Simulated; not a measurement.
input.yaml

```yaml
crystal:
  lattice:
    - [0.0, 2.345385814, 2.345385814]
    - [2.345385814, 0.0, 2.345385814]
    - [2.345385814, 2.345385814, 0.0]
  atoms:
    - { symbol: Sc, position: [0.0, 0.0, 0.0] }
hamiltonian:
  xc: rpbe
  pseudopotentials:
    kind: paw
    paw:
      Sc: "pseudopotentials/Sc.paw"
basis:
  ecutwfc: 420
  fft_grid_basis: typed
kpoints:
  mp_grid: { grid: [13, 13, 13], shift: [0, 0, 0] }
magnetization:
  spin_polarized: false
scf:
  occupations: { method: fermi_dirac, width: 0.1 }
  lower_state_search: "off"
output:
  stress: true
```

Output

```
Engine: dft, x86_64-unknown-linux-gnu
Pseudopotentials: kind: paw
Pseudopotential: Sc, paw, valence charge 11, recommended cutoff 420 eV (normal) 
Functional definition: RPBE
  parameter kappa = 0.804
  parameter beta = 0.06672455060314922
  exchange = rpbe_x(kappa = kappa, mu = beta*pi^2/3)
  correlation = pbe_c(beta = beta)
Crystal: 1 atoms, lattice volume = 25.803 Å³
Basis set: ecut = 420 eV, 531 PW (Γ)
Bands: 10, of which v1, the nominal top of the filled ones, is band 6 counted from 1 (5 counted from 0)
Symmetry: 48 space group operations
Space group: Fm-3m (ITA 225), of the structure as read, at distance tolerance 3.0e-5 Å
k-points: 84 of 2197
Non-local potential: Sc, projectors of the file, l = 0: 3, l = 1: 2, l = 2: 3, l = 3: 1
PAW form: soft (Blöchl's): semilocal exchange-correlation on the pseudo side does not see the compensation charge
PAW frozen core: Sc, regenerated for the run's functional, and the local potential with it (the file was generated under x = pbe(κ = 0.804, μ = 0.2195149727645171), c = pbe(β = 0.06672455060314922))
PAW one-centre angular grid: Sc, 590 points (default); XC on 64 Gauss nodes
Initial density: superposition of atomic densities (neutral atoms: chi_scale 0, normalization atom), corrected by the library's trained network
Initial wavefunctions: pseudopotential atomic-orbital guess
Functional: x = rpbe, c = pbe(β = 0.06672455060314922)
SCF iter   1: F=—  HF=-2140.141485 eV  |F-HF|=—  |Δ(HF+E_count)|=         —  Δρ=1.89e-3  dr2=4.16e-4  ethr=1.77e-3  ⟨swp⟩=4.1  Hψ=4257  notcnv=0
SCF iter   2: F=—  HF=-2140.141409 eV  |F-HF|=—  |Δ(HF+E_count)|=   7.57e-5  Δρ=1.19e-3  dr2=2.13e-4  ethr=3.78e-6  ⟨swp⟩=1.7  Hψ=1598  notcnv=0
SCF iter   3: F=—  HF=-2140.141605 eV  |F-HF|=—  |Δ(HF+E_count)|=   1.96e-4  Δρ=5.58e-4  dr2=9.15e-5  ethr=1.94e-6  ⟨swp⟩=2.2  Hψ=1212  notcnv=0
SCF iter   4: F=—  HF=-2140.141571 eV  |F-HF|=—  |Δ(HF+E_count)|=   3.38e-5  Δρ=1.09e-4  dr2=2.28e-6  ethr=8.32e-7  ⟨swp⟩=2.6  Hψ=1392  notcnv=0
iter 5 did not close the SCF: its close was put off for the readings that it lacked (scf_convergence_deferred on its scf_iter line)
SCF iter   5: F=-2140.141571 eV  HF=-2140.141571 eV  |F-HF|=4.05e-8  |Δ(HF+E_count)|=   1.26e-8  Δρ=1.58e-5  dr2=7.87e-8  ethr=2.08e-8  ⟨swp⟩=2.2  Hψ=1244  notcnv=0
SCF iter   6: F=-2140.141571 eV  HF=-2140.141571 eV  |F-HF|=5.40e-9  |Δ(HF+E_count)|=   8.08e-9  Δρ=5.46e-6  dr2=9.26e-9  ethr=7.15e-10  ⟨swp⟩=2.0  Hψ=2523  notcnv=0
SCF 1 converged in 6 iterations: F = -2140.141571 eV  dr2 = 9.26e-9
SCF converged after 6 iterations
Free energy (F): -2140.141571 eV
Harris-Foulkes:  -2140.141571 eV  (|F-HF|=5.40e-9)
Internal energy: -2140.074446 eV  (E = F + TS)
E sigma→0 (E₀):  -2140.108009 eV
Entropy (-TS):   -0.067125 eV (-67.125 meV/atom)
Fermi energy:    8.916016 eV
--- Per-component energies (eV) ---
  E_band       = -174.485648
  E_kinetic    = 259.774217
  E_local      = -861.172902  (includes V_loc(G=0)·N_el)
  E_nonlocal   = 82.092963
  E_hartree    = 294.343357
  E_xc         = -104.135073
  E_vxc        = -128.444424  (∫ρ·V_xc dr)
  E_paw        = -959.416082  (= ΣΔE_a)
  E_vpaw       = -115.425181  (= ΣTr[D̂ρ^β])
  E_aug_tail   = 0.000011  (compensation charges beyond the density's cutoff)
  E_ewald      = -851.508838
  E_core_change = -0.052098  (= ΣΔE_core)
  E_smearing   = -0.067125  (= −TS)
  E_closure    = 0.000000  (closes the sum)
  Σ components = -2140.141571   (vs F -2140.141571, Δ=0.00e0)
--- Stress (GPa, compression-positive) ---
       -0.002990       0.000000      -0.000000
       -0.000000      -0.002990      -0.000000
        0.000000      -0.000000      -0.002990
  P = ⅓ Tr σ = -0.0030 GPa (-0.030 kbar)
```

Time and hardware: the RPBE equation of state behind this took 0.95 s (wall time) on 2 threads of Intel Xeon Platinum 8488C (Sapphire Rapids). The host was shared, so the time is rough. The program was a development build.
